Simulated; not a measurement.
Elements on the sites of an ideal fluorite lattice, at a guessed lattice constant:

```
O Hf Ta
1.0
     5.23253    2.61626   -2.61626
     2.61626    5.23253    2.61626
     5.23253   -2.61626    2.61626
O Hf Ta
12 3 3
Direct
  0.45833 0.33333 0.62500
  0.79167 0.66667 0.62500
  0.95833 0.33333 0.12500
  0.29167 0.66667 0.12500
  0.62500 0.00000 0.12500
  0.12500 0.00000 0.62500
  0.37500 0.00000 0.87500
  0.70833 0.33333 0.87500
  0.87500 0.00000 0.37500
  0.20833 0.33333 0.37500
  0.54167 0.66667 0.37500
  0.04167 0.66667 0.87500
  0.50000 0.00000 0.50000
  0.00000 0.00000 0.00000
  0.16667 0.66667 0.50000
  0.83333 0.33333 0.50000
  0.33333 0.33333 0.00000
  0.66667 0.66667 0.00000
```

Cell and atoms were relaxed without symmetry on coarser meshes and computed once more. These are results of DFT PBE, scalar-relativistic, plane waves, PAW, not measurements.

Settings: cutoff 420 eV, Γ-centred mesh 7×6×6 on the computed 18-atom cell, Gaussian smearing of 0.10 eV; no spin polarisation.

The relaxation ran on 3×3×2 (shifted) and then 4×4×4 k points with a smearing of 0.1 eV, from sites shaken by 0.02 Å.

What does the relaxation give?

A volume of 11.22 Å³/atom and no gap on the mesh. It lies 2.88 eV/atom below the elements' standard states (static lattices, no corrections for gases). The atoms leave their sites by 0.48 Å (root mean square) and 0.73 Å at most, and the cell stretches by up to 6.4 % at fixed volume.

```xyz
18
Lattice="5.1029 2.5551 -2.1856 2.7294 5.3513 2.7825 5.2712 -2.4862 2.5911" Properties=species:S:1:pos:R:3 pbc="T T T"
O     6.4250    1.5712    1.3638
O     9.6582    3.5921    1.5875
O     6.4114    3.4724   -0.6362
O     4.4581    4.3910    1.5548
O     6.2747    6.5255    1.7238
O     3.3682   -0.9185    1.2701
O     6.0450   -0.8821    1.7182
O     8.9275    1.1608    1.5971
O     8.7744    6.1156    1.5713
O     3.7757    1.6723    1.5069
O     7.0458    4.0369    1.7816
O     7.0065    1.7912    3.8870
Hf    4.9281    0.2495    0.3903
Hf    7.9392    7.7494    0.6561
Hf    5.3338    2.9257    2.7043
Ta    8.0461    2.6944    0.7065
Ta    7.5586    0.0197    2.7923
Ta    5.7476    5.2859    0.1947
```

Spin-orbit coupling is left out, which matters for the bands of heavy elements. Spin polarisation was left out, and a magnetic state may lie lower.

Cost: 2 runs of about 54 core-minutes in all (earlier runs that led there not counted), on Intel Xeon Processor @ 2.50GHz (Skylake/Cascade Lake) (shared hosts).